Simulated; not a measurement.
Two states of YTiS₂

```
Ti Y S
1.0
     0.00000    6.19780    0.00000
    -3.57831    4.13186    7.07615
     0.00000    4.13186    7.07615
Ti Y S
2 2 4
Direct
  0.00000 0.00000 0.00000
  0.50000 0.50000 0.50000
  0.00000 0.00000 0.50000
  0.50000 0.50000 0.00000
  0.45200 0.00000 0.82200
  0.95200 0.50000 0.32200
  0.04800 0.50000 0.67800
  0.54800 0.00000 0.17800
```

Method: r2SCAN, with U_eff = 4.49 eV on Ti d (all-electron-ortho-atomic projectors); PAW, plane waves to 500 eV, 4×6×6 Γ-centred mesh, methfessel-paxton occupations (width 0.0608 eV), atoms fixed.

State A: Ti1 up, Ti2 down (collinear spin). State B: Ti1 up, Ti2 up, Y3 down, Y4 down (collinear spin).

Which state is lower, and how do they differ?

State B is lower by 11.8 meV an atom at zero smearing.

| state | free energy (meV/atom) | largest moment in a small sphere (μB) | net moment (μB/cell) | gap on mesh (eV) | pressure (GPa) | largest force (eV/Å) |
| --- | --- | --- | --- | --- | --- | --- |
| A | 11.9 | 1.35 | 0.00 | metal | 9.5 | 4.20 |
| B | 0.0 | 1.38 | 2.07 | metal | 9.7 | 4.12 |

Origin: a known structure type with other elements, at an estimated volume, so it need not be a known compound. Caveats: the k mesh is coarse if the cell is a metal; atoms or cell far from equilibrium.

Of two timed runs behind this (inputs of 8 atoms), the shorter took 7.9 min of wall time and the longer 10 min, on one thread (processor not recorded). The program was a development build.
